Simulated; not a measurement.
# Dielectric response of SiC (10-10) films, part 2 of 5

How well do thin wurtzite SiC (10-10) films screen a perpendicular field?

Plane-wave DFT, PBE, built-in PAW (the session's first sound run).

So far. Step 2 (Relaxing the film, 12 atoms, units 3): The gap is 1.42 eV, with the valence edge 5.42 eV and the conduction edge 4.00 eV under the upper vacuum level. Step 3 (Single point on the relaxed film, 12 atoms, units 3): The gap is 1.42 eV, with the valence edge 5.42 eV and the conduction edge 4.00 eV under the upper vacuum level.

**4. Atoms held, 12 atoms, units 3, field 0.05 V/Å**

A sawtooth potential applies the field, turning back in the middle of the vacuum. With the dipole correction the typed value is the field outside the slab. The induced dipole is small, so the SCF threshold is tight.

Input file input.yaml:

```yaml
crystal:
  lattice:
    - [3.08, 0.0, 0.0]
    - [0.0, 5.05, 0.0]
    - [0.0, 0.0, 24.2238359019]
  atoms:
    - { symbol: Si, position: [0.0, 0.0233815648, 0.3814792391] }
    - { symbol: C, position: [0.0, 0.3653669837, 0.3741895401] }
    - { symbol: Si, position: [0.5, 0.4913093026, 0.4045410392] }
    - { symbol: C, position: [0.5, 0.8650714966, 0.4062395562] }
    - { symbol: Si, position: [0.5, 0.0025679092, 0.4827342851] }
    - { symbol: C, position: [0.5, 0.3773029077, 0.4817808676] }
    - { symbol: Si, position: [0.0, 0.5025678776, 0.5172657361] }
    - { symbol: C, position: [0.0, 0.8773028867, 0.5182191092] }
    - { symbol: Si, position: [0.0, -0.0086907092, 0.5954589769] }
    - { symbol: C, position: [0.0, 0.3650714503, 0.593760413] }
    - { symbol: Si, position: [0.5, 0.5233814252, 0.6185207885] }
    - { symbol: C, position: [0.5, 0.8653669049, 0.625810449] }
kpoints:
  mp_grid: { grid: [8, 6, 1] }
hamiltonian:
  xc: pbe
scf:
  occupations: { method: fixed }
  convergence: { dr2_threshold: 1.0e-10 }
efield:
  axis: 3
  dipole_correction: true
  ramp_position: 0.97
  ramp_width: 0.06
  amplitude: 0.05
output:
  write_potential: true
  write_density: true
  volumetric_format: npy
```

Launch:

```sh
> dft run input.yaml --threads 4 --pin off --max-ram 8192MiB --backend cpu --events-out ev --progress --plain --runs-dir out
```

Numbers of over 12 decimals in the logs are rounded to 6 here.

What it wrote:

```text
[...]
Crystal: 12 atoms, lattice volume = 376.778 Å³
Basis set: ecut = 420 eV, 7343 PW (Γ)
Bands: 36, of which v1, the nominal top of the filled ones, is band 24 counted from 1 (23 counted from 0)
Symmetry: 2 space group operations
k-points: 20 of 48 (time reversal used)
[...]
SCF iter   1: F=—  HF=-5331.464785 eV  |F-HF|=—  |Δ(HF+E_count)|=         —  Δρ=9.27e-2  dr2=4.46e1  ethr=3.10e-3  p=0.036 e·Å  D=1.75e-2 V/Å  ΔV_dip=-0.42 eV  dr2_dipole=2.15e-4  V_vac-E_F(+/−)=10.39/9.71 eV  ⟨swp⟩=5.7  Hψ=3763  notcnv=0  defer=187
[...]
SCF iter  14: F=-5318.338533 eV  HF=-5318.338533 eV  |F-HF|=1.18e-11  |Δ(HF+E_count)|=  2.53e-10  Δρ=1.25e-7  dr2=3.51e-11  ethr=1.00e-12  p=0.034 e·Å  D=1.62e-2 V/Å  ΔV_dip=-0.39 eV  dr2_dipole=4.23e-14  V_vac-E_F(+/−)=5.76/5.04 eV  ⟨swp⟩=21.1  Hψ=5326  notcnv=0
SCF 1 converged in 14 iterations: F = -5318.338533 eV  dr2 = 3.51e-11
[...]
SCF converged after 14 iterations
[...]
Free energy (F): -5318.338533 eV
[...]
Internal energy: -5318.338533 eV  (E = F + TS)
E sigma→0 (E₀):  -5318.338533 eV
Fermi energy:    -0.415661 eV
Dipole field:    D = 0.016154 V/Å  (p = 0.033636 e·Å, saw-weighted, corrected)
Work function:   not extracted (applied field tilts the vacuum); planar V_es + V_field profile in the machine report
[...]
--- Band table (eV; the first three rows and the last of 20) ---
  k-point 0: bands = [... 20 lower, -1.1976, -1.1429, -0.7962, -0.4378, 1.9848, 2.1778, 2.6755, 3.3425, ... 8 higher]
  k-point 1: bands = [... 20 lower, -1.5550, -1.2382, -0.9297, -0.5741, 1.9666, 2.2242, 2.5826, 3.0841, ... 8 higher]
  k-point 2: bands = [... 20 lower, -1.8165, -1.3283, -1.2621, -0.7576, 1.8225, 2.0480, 2.7872, 2.9574, ... 8 higher]
  k-point 19: bands = [... 20 lower, -2.5854, -2.5847, -0.8852, -0.8534, 0.9845, 1.0155, 3.2340, 3.2417, ... 8 higher]
```

Run time: 14 s. Hardware: 4 threads of Arm Neoverse V1, shared host; peak memory 0.78 GiB.

Numbers from this step:

```yaml
gap_on_the_k_mesh: 1.400 eV
dipole_along_the_normal: 0.03364 e·Å
```

The dipole is 0.0336 e·Å, and the gap on the mesh 1.400 eV.

**5. Atoms held, 12 atoms, units 3, field -0.05 V/Å**

input.yaml, as its differences from that of step 4:

```diff
@@ -30,3 +30,3 @@
   ramp_width: 0.06
-  amplitude: 0.05
+  amplitude: -0.05
 output:
```

What it wrote:

```text
[...]
Crystal: 12 atoms, lattice volume = 376.778 Å³
Basis set: ecut = 420 eV, 7343 PW (Γ)
Bands: 36, of which v1, the nominal top of the filled ones, is band 24 counted from 1 (23 counted from 0)
Symmetry: 2 space group operations
k-points: 20 of 48 (time reversal used)
[...]
k-point 0: bands = [... 20 lower, -1.1976, -1.1429, -0.7962, -0.4378, 1.9848, 2.1778, 2.6755, 3.3425, ... 8 higher]
  k-point 1: bands = [... 20 lower, -1.5550, -1.2382, -0.9297, -0.5741, 1.9666, 2.2242, 2.5826, 3.0841, ... 8 higher]
  k-point 2: bands = [... 20 lower, -1.8165, -1.3283, -1.2621, -0.7576, 1.8225, 2.0480, 2.7872, 2.9574, ... 8 higher]
  k-point 19: bands = [... 20 lower, -2.5854, -2.5847, -0.8852, -0.8534, 0.9845, 1.0155, 3.2340, 3.2417, ... 8 higher]
[key lines of the parts left out:]
SCF converged after 14 iterations
Free energy (F): -5318.338533 eV
Fermi energy:    -0.415660 eV
Dipole field:    D = -0.016153 V/Å  (p = -0.033633 e·Å, saw-weighted, corrected)
```

The job ended after 14 s (4 threads; peak memory 0.78 GiB).

The dipole is -0.0336 e·Å, and the gap on the mesh 1.400 eV.

**6. Response with the atoms held, 12 atoms, units 3**

This step: plane-wave DFT, PBE, built-in PAW; response to a field along the normal, atoms held.

The two fields give this film's response with the atoms held: the electronic part.

This step gave:

```yaml
equivalent_conductor_thickness_p_eps_0ae: 7.826 Å
distance_between_the_outer_atoms: 6.095 Å
thickness: 8.002 Å
```

Local field over the applied field, running mean. From the potentials at -0.05 and 0.05 V/Å; running mean over 2.667 Å, taken twice. Table of local field over applied field by z:

z (Å), local field over applied field and a bar:
```
      4.5      0.994 ##############################
      5.0      0.986 ##############################
      5.5      0.966 #############################
      6.0      0.925 ############################
      6.5      0.857 #########################
      7.0      0.758 ######################
      7.5      0.634 ##################
      8.0      0.496 #############
      8.5      0.362 #########
      9.0      0.252 #####
      9.5      0.173 ##
     10.0      0.125 #
     10.5      0.103 
     11.0      0.098 
     11.5      0.099 
     12.0      0.099 
     12.5      0.099 
     13.0      0.098 
     13.5      0.100 
     14.0      0.113 
     14.5      0.148 ##
     15.0      0.213 ####
     15.5      0.309 #######
     16.0      0.434 ###########
     16.5      0.573 ################
     17.0      0.705 ####################
     17.5      0.817 ########################
     18.0      0.898 ###########################
     18.5      0.951 ############################
     19.0      0.979 #############################
     19.5      0.991 ##############################
     20.0      0.997 ##############################
```

Electrons, planar mean, per unit field. Induced electron density against z:

```csv
z (Å),induced electron density (e/Å³ per V/Å)
4.5,8.0e-6
5.0,2.4e-5
5.5,6.6e-5
6.0,1.8e-4
6.5,4.4e-4
7.0,0.00103
7.5,0.00212
8.0,0.00328
8.5,0.00262
9.0,0.00102
9.5,-1.7e-4
10.0,-8.8e-4
10.5,-3.1e-4
11.0,3.7e-5
11.5,9.0e-4
12.0,5.6e-4
12.5,-0.00124
13.0,-2.9e-4
13.5,1.5e-4
14.0,6.3e-4
14.5,8.2e-4
15.0,-7.2e-4
15.5,-0.00165
16.0,-0.00336
16.5,-0.00272
17.0,-0.00145
17.5,-6.5e-4
18.0,-2.7e-4
18.5,-1.0e-4
19.0,-3.7e-5
19.5,-1.3e-5
20.0,-4.3e-6
```

By hand: between -0.05 and 0.05 V/Å the dipole changes by 0.06727 e·Å, a slope of 0.6727 e·Å²/V. A perfect conductor of thickness t has p = ε₀AEt, so t = 180.95 × 0.6727 / 15.554 = 7.83 Å (e/ε₀ = 180.95 V·Å, A in Å²).

The induced dipole is that of a conductor 7.83 Å thick.

**7. Field on, atoms free, 12 atoms, field 0.05 V/Å**

This step: plane-wave DFT, PBE, built-in PAW.

Now the atoms may follow the field. A weak field makes forces of meV/Å to tens of meV/Å, so the force tolerance is set well below the usual one.

input.yaml, as its differences from that of step 5:

```diff
@@ -30,3 +30,6 @@
   ramp_width: 0.06
-  amplitude: -0.05
+  amplitude: 0.05
+relax:
+  f_tol: 0.0006
+  max_steps: 70
 output:
```

What it wrote:

```text
[...]
Crystal: 12 atoms, lattice volume = 376.778 Å³
Basis set: ecut = 420 eV, 7343 PW (Γ), exchange–correlation on 48×72×324 points (8 copies of the dense FFT grid, shifted against one another)
Bands: 36, of which v1, the nominal top of the filled ones, is band 24 counted from 1 (23 counted from 0)
Symmetry: 2 space group operations
k-points: 20 of 48 (time reversal used)
[...]
SCF iter   1: F=—  HF=-5331.465564 eV  |F-HF|=—  |Δ(HF+E_count)|=         —  Δρ=9.27e-2  dr2=4.46e1  ethr=3.10e-3  p=0.036 e·Å  D=1.75e-2 V/Å  ΔV_dip=-0.42 eV  dr2_dipole=2.14e-4  V_vac-E_F(+/−)=10.39/9.71 eV  ⟨swp⟩=5.7  Hψ=3740  notcnv=0  defer=187
[...]
SCF iter  14: F=-5318.338706 eV  HF=-5318.338706 eV  |F-HF|=3.27e-11  |Δ(HF+E_count)|=  2.74e-10  Δρ=1.26e-7  dr2=3.55e-11  ethr=1.00e-12  p=0.034 e·Å  D=1.62e-2 V/Å  ΔV_dip=-0.39 eV  dr2_dipole=4.63e-14  V_vac-E_F(+/−)=5.76/5.04 eV  ⟨swp⟩=8.2  Hψ=3996  notcnv=0
SCF 1 converged in 14 iterations: F = -5318.338706 eV  dr2 = 3.55e-11
[...]
relax step   1: F+E_penalty+E_count = -5318.33870636 eV  Δ(F+E_penalty+E_count) = +0.000e0 eV  max|allowed force component| = 1.822e-2 eV/Å  Δτ_max = 0.0000 Å  (14 SCF iters, accepted)
[...]
SCF iter   7: F=-5318.338733 eV  HF=-5318.338733 eV  |F-HF|=5.82e-11  |Δ(HF+E_count)|=  1.07e-10  Δρ=1.22e-7  dr2=4.64e-11  ethr=1.00e-12  p=0.034 e·Å  D=1.65e-2 V/Å  ΔV_dip=-0.40 eV  dr2_dipole=2.95e-12  V_vac-E_F(+/−)=5.76/5.05 eV  ⟨swp⟩=8.1  Hψ=4015  notcnv=0
SCF 2 converged in 7 iterations: F = -5318.338733 eV  dr2 = 4.64e-11
relax step   2: F+E_penalty+E_count = -5318.33873318 eV  Δ(F+E_penalty+E_count) = -2.682e-5 eV  max|allowed force component| = 9.165e-3 eV/Å  Δτ_max = 0.0008 Å  (7 SCF iters, accepted)
SCF iter   1: F=—  HF=-5318.338616 eV  |F-HF|=—  |Δ(HF+E_count)|=         —  Δρ=5.97e-5  dr2=2.29e-5  ethr=4.11e-7  p=0.034 e·Å  D=1.65e-2 V/Å  ΔV_dip=-0.40 eV  dr2_dipole=6.43e-6  V_vac-E_F(+/−)=5.76/5.05 eV  ⟨swp⟩=2.9  Hψ=1518  notcnv=0  defer=200
[...]
SCF iter   7: F=-5318.338742 eV  HF=-5318.338742 eV  |F-HF|=4.73e-11  |Δ(HF+E_count)|=  2.59e-10  Δρ=1.58e-7  dr2=7.30e-11  ethr=1.00e-12  p=0.035 e·Å  D=1.68e-2 V/Å  ΔV_dip=-0.41 eV  dr2_dipole=1.08e-13  V_vac-E_F(+/−)=5.75/5.05 eV  ⟨swp⟩=6.7  Hψ=4395  notcnv=0
SCF 3 converged in 7 iterations: F = -5318.338742 eV  dr2 = 7.30e-11
relax step   3: F+E_penalty+E_count = -5318.33874175 eV  Δ(F+E_penalty+E_count) = -8.566e-6 eV  max|allowed force component| = 1.178e-3 eV/Å  Δτ_max = 0.0007 Å  (7 SCF iters, accepted)
SCF iter   1: F=—  HF=-5318.338615 eV  |F-HF|=—  |Δ(HF+E_count)|=         —  Δρ=1.82e-5  dr2=1.33e-6  ethr=4.99e-8  p=0.035 e·Å  D=1.68e-2 V/Å  ΔV_dip=-0.41 eV  dr2_dipole=9.89e-9  V_vac-E_F(+/−)=5.75/5.05 eV  ⟨swp⟩=2.5  Hψ=1467  notcnv=0  defer=174
[...]
SCF iter   6: F=-5318.338742 eV  HF=-5318.338742 eV  |F-HF|=3.73e-11  |Δ(HF+E_count)|=  4.82e-11  Δρ=1.43e-7  dr2=7.00e-11  ethr=1.00e-12  p=0.035 e·Å  D=1.68e-2 V/Å  ΔV_dip=-0.41 eV  dr2_dipole=7.51e-12  V_vac-E_F(+/−)=5.75/5.05 eV  ⟨swp⟩=6.6  Hψ=4175  notcnv=0
SCF 4 converged in 6 iterations: F = -5318.338742 eV  dr2 = 7.00e-11
relax step   4: F+E_penalty+E_count = -5318.33874205 eV  Δ(F+E_penalty+E_count) = -3.063e-7 eV  max|allowed force component| = 3.413e-4 eV/Å  Δτ_max = 0.0002 Å  (6 SCF iters, accepted)
NSCF: frozen V_eff on 20 k-points
[...]
SCF converged after 6 iterations
[...]
Free energy (F): -5318.338742 eV
[...]
Internal energy: -5318.338742 eV  (E = F + TS)
E sigma→0 (E₀):  -5318.338742 eV
Fermi energy:    -0.416011 eV
Dipole field:    D = 0.016829 V/Å  (p = 0.035042 e·Å, saw-weighted, corrected)
Work function:   not extracted (applied field tilts the vacuum); planar V_es + V_field profile in the machine report
[...]
--- Forces (eV/Å), atoms counted from 1 ---
  atom   1  Si     0.00000000     0.00004246    -0.00015673
  atom   2  C      0.00000000    -0.00011874     0.00002813
  atom   3  Si     0.00000000    -0.00003879    -0.00034097
  atom   4  C      0.00000000     0.00000474     0.00004288
  atom   5  Si     0.00000000    -0.00023860    -0.00000626
  atom   6  C      0.00000000    -0.00002225     0.00024347
  atom   7  Si     0.00000000     0.00024957     0.00024958
  atom   8  C      0.00000000     0.00011505     0.00010917
  atom   9  Si     0.00000000    -0.00001831    -0.00011623
  atom  10  C      0.00000000     0.00001207    -0.00001000
  atom  11  Si     0.00000000    -0.00000831    -0.00008678
  atom  12  C      0.00000000     0.00002637     0.00004743
  max |Σ_I F_I| component: 5.27e-6 eV/Å
--- Band table (eV; the first three rows and the last of 20) ---
  k-point 0: bands = [... 20 lower, -1.1982, -1.1429, -0.7964, -0.4381, 1.9863, 2.1768, 2.6753, 3.3418, ... 8 higher]
  k-point 1: bands = [... 20 lower, -1.5548, -1.2382, -0.9300, -0.5743, 1.9682, 2.2233, 2.5822, 3.0833, ... 8 higher]
  k-point 2: bands = [... 20 lower, -1.8161, -1.3282, -1.2624, -0.7578, 1.8245, 2.0470, 2.7867, 2.9568, ... 8 higher]
  k-point 19: bands = [... 20 lower, -2.5869, -2.5847, -0.8804, -0.8583, 0.9920, 1.0081, 3.2341, 3.2410, ... 8 higher]
--- Relaxed structure (4 steps of the walk, 4 accepted, 0 SCFs on fresh bases) ---
  F+E_penalty+E_count = -5318.33874205 eV   max|allowed force component| = 3.413e-4 eV/Å
  atoms:
    - { symbol: Si, position: [0.0, 0.023462, 0.381517] }
    - { symbol: C, position: [0.0, 0.365440, 0.374149] }
    - { symbol: Si, position: [0.5, 0.491330, 0.404556] }
    - { symbol: C, position: [0.5, 0.865087, 0.406230] }
    - { symbol: Si, position: [0.5, 0.0025857, 0.482754] }
    - { symbol: C, position: [0.5, 0.377314, 0.481768] }
    - { symbol: Si, position: [0.0, 0.502556, 0.517286] }
    - { symbol: C, position: [0.0, 0.877292, 0.518206] }
    - { symbol: Si, position: [0.0, -0.00869271, 0.595463] }
    - { symbol: C, position: [0.0, 0.365040, 0.593755] }
    - { symbol: Si, position: [0.5, 0.523306, 0.618550] }
    - { symbol: C, position: [0.5, 0.865280, 0.625765] }
```

Wall time 30 s (4 threads); peak memory 0.73 GiB.

No atom moved by 0.005 Å in the relaxation.

This step gave:

```
gap on the k-mesh       : 1.408 eV
dipole along the normal : 0.03504 e·Å
```

The relaxation took 4 steps and lowered the energy by 3.6e-5 eV; the largest force on the free atoms ends at 3.4e-4 eV/Å.

The dipole is 0.0350 e·Å, and the gap on the mesh 1.408 eV.

**8. Field on, atoms free, 12 atoms, field -0.05 V/Å**

The opposite sign, again from the field-free geometry; the difference of the two cancels what relaxes without a field.

input.yaml, as its differences from that of step 7:

```diff
@@ -30,3 +30,3 @@
   ramp_width: 0.06
-  amplitude: 0.05
+  amplitude: -0.05
 relax:
```

What it wrote:

```text
[...]
Crystal: 12 atoms, lattice volume = 376.778 Å³
Basis set: ecut = 420 eV, 7343 PW (Γ), exchange–correlation on 48×72×324 points (8 copies of the dense FFT grid, shifted against one another)
Bands: 36, of which v1, the nominal top of the filled ones, is band 24 counted from 1 (23 counted from 0)
Symmetry: 2 space group operations
k-points: 20 of 48 (time reversal used)
[...]
- { symbol: Si, position: [0.5, 0.0025565, 0.482714] }
    - { symbol: C, position: [0.5, 0.377292, 0.481794] }
    - { symbol: Si, position: [0.0, 0.502586, 0.517246] }
    - { symbol: C, position: [0.0, 0.877314, 0.518232] }
    - { symbol: Si, position: [0.0, -0.00866961, 0.595444] }
    - { symbol: C, position: [0.0, 0.365087, 0.593770] }
    - { symbol: Si, position: [0.5, 0.523462, 0.618483] }
    - { symbol: C, position: [0.5, 0.865440, 0.625851] }
[key lines of the parts left out:]
SCF converged after 6 iterations
Free energy (F): -5318.338742 eV
Fermi energy:    -0.416011 eV
Dipole field:    D = -0.016829 V/Å  (p = -0.035042 e·Å, saw-weighted, corrected)
```

It took 30 s on 4 threads; peak memory 0.73 GiB; 2 min of CPU time.

No atom moved by 0.005 Å in the relaxation.

The relaxation took 4 steps and lowered the energy by 3.6e-5 eV; the largest force on the free atoms ends at 3.4e-4 eV/Å.

The dipole is -0.0350 e·Å, and the gap on the mesh 1.408 eV.

**9. Response with the atoms relaxed, 12 atoms, units 3**

This step: plane-wave DFT, PBE, built-in PAW; response to a field along the normal, atoms relaxed.

The two relaxed runs give the static response.

This step gave:

```
equivalent conductor thickness p/(ε₀AE) : 8.153 Å
```

Local field over the applied field, running mean. From the potentials at -0.05 and 0.05 V/Å; running mean over 2.667 Å, taken twice. Table of local field over applied field by z:

z (Å), local field over applied field and a bar:
```
        5      0.986 ##############################
        6      0.926 ############################
        7      0.760 ######################
        8      0.472 #############
        9      0.216 #####
       10      0.080 #
       11      0.061 
       12      0.066 
       13      0.059 
       14      0.072 
       15      0.171 ####
       16      0.406 ###########
       17      0.701 #####################
       18      0.899 ###########################
       19      0.980 #############################
       20      0.997 ##############################
```

The induced dipole is that of a conductor 8.15 Å thick.

**10. Relaxing the film, 16 atoms, units 4**

This step: plane-wave DFT, PBE, built-in PAW.

System of this step: SiC (10-10), 4 units. The cell holds 16 atoms: 8 Si and 8 C. Its edges and angles: a = 3.080 Å, b = 5.050 Å, c = 26.891 Å, α = 90.0°, β = 90.0°, γ = 90.0°. It derives from SiC (wurtzite SiC). Vacuum lies along c.

The next thickness, treated alike, so that differences show the interior and the faces cancel.

Input file input.yaml:

```yaml
crystal:
  lattice:
    - [3.08, 0.0, 0.0]
    - [0.0, 5.05, 0.0]
    - [0.0, 0.0, 26.8911941455]
  atoms:
    - { symbol: Si, position: [0.0, 0.0, 0.3346820506] }
    - { symbol: C, position: [0.0, 0.375, 0.3346820506] }
    - { symbol: Si, position: [0.5, 0.5, 0.3677456405] }
    - { symbol: C, position: [0.5, 0.875, 0.3677456405] }
    - { symbol: Si, position: [0.5, 0.0, 0.4338728202] }
    - { symbol: C, position: [0.5, 0.375, 0.4338728202] }
    - { symbol: Si, position: [0.0, 0.5, 0.4669364101] }
    - { symbol: C, position: [0.0, 0.875, 0.4669364101] }
    - { symbol: Si, position: [0.0, 0.0, 0.5330635899] }
    - { symbol: C, position: [0.0, 0.375, 0.5330635899] }
    - { symbol: Si, position: [0.5, 0.5, 0.5661271798] }
    - { symbol: C, position: [0.5, 0.875, 0.5661271798] }
    - { symbol: Si, position: [0.5, 0.0, 0.6322543595] }
    - { symbol: C, position: [0.5, 0.375, 0.6322543595] }
    - { symbol: Si, position: [0.0, 0.5, 0.6653179494] }
    - { symbol: C, position: [0.0, 0.875, 0.6653179494] }
kpoints:
  mp_grid: { grid: [8, 6, 1] }
hamiltonian:
  xc: pbe
scf:
  occupations: { method: fixed }
  convergence: { dr2_threshold: 1.0e-09 }
efield:
  axis: 3
  dipole_correction: true
  ramp_position: 0.97
  ramp_width: 0.06
relax:
  f_tol: 0.003
  max_steps: 100
output:
  write_potential: true
  write_density: true
  volumetric_format: npy
```

What it wrote:

```text
[...]
Crystal: 16 atoms, lattice volume = 418.266 Å³
Basis set: ecut = 420 eV, 8167 PW (Γ), exchange–correlation on 48×72×360 points (8 copies of the dense FFT grid, shifted against one another)
Bands: 48, of which v1, the nominal top of the filled ones, is band 32 counted from 1 (31 counted from 0)
Symmetry: 2 space group operations
[...]
- { symbol: Si, position: [0.0, -0.000183451, 0.533550] }
    - { symbol: C, position: [0.0, 0.376493, 0.533508] }
    - { symbol: Si, position: [0.5, 0.504052, 0.565769] }
    - { symbol: C, position: [0.5, 0.877989, 0.566333] }
    - { symbol: Si, position: [0.5, -0.00994883, 0.635574] }
    - { symbol: C, position: [0.5, 0.364423, 0.634181] }
    - { symbol: Si, position: [0.0, 0.522595, 0.656842] }
    - { symbol: C, position: [0.0, 0.864581, 0.663176] }
[key lines of the parts left out:]
SCF converged after 6 iterations
Free energy (F): -7092.605186 eV
Fermi energy:    0.490974 eV
Dipole field:    D = -0.000000 V/Å  (p = -0.000000 e·Å, saw-weighted, corrected)
Work function:   Φ+ = 5.5248 eV   Φ− = 5.5248 eV
```

Wall time 82 s (4 threads); peak memory 0.9 GiB; 5.3 min of CPU time.

The steps of the relaxation:

```csv
step,energy less that of the first step (eV),largest force component (eV/Å)
1,0.0000,2.4069
2,-0.8532,1.6575
3,-1.1077,2.1739
4,-1.2373,0.1080
5,-1.2400,0.0411
6,-1.2402,0.0078
7,-1.2402,0.0018
```

Forces are held to the 2 operations that the run works with; a distortion that breaks them can't arise in this run.

The atoms that moved most (Å):

```csv
atom,dx,dy,dz,length
Si1,0.000,0.114,0.228,0.255
Si15,0.000,0.114,-0.228,0.255
Si3,0.000,-0.050,-0.089,0.102
Si13,0.000,-0.050,0.089,0.102
C2,0.000,-0.053,0.058,0.078
C16,0.000,-0.053,-0.058,0.078
C14,0.000,-0.053,0.052,0.074
C4,0.000,-0.053,-0.052,0.074
```

The relaxation took 7 steps and lowered the energy by 1.2 eV; the largest force on the free atoms ends at 0.0018 eV/Å.

The gap is 1.47 eV, with the valence edge 5.52 eV and the conduction edge 4.06 eV under the upper vacuum level.

(Part 2 of 5 ends here.)

[Logs are printed without paths, hosts, clocks, repeated set-up lines and the standing remarks that a program may print on its own settings, such as how far it seeks lower states.]

[Hosts, paths, dates, database ids (printed as entryN), source tags and the programs' standing remarks are cut or masked in the printed files.]

[Maps of the electrostatic potential energy from the program leave out the sawtooth potential of an applied field or a dipole correction, so their vacuum need not be flat; planar profiles and work functions include it.]
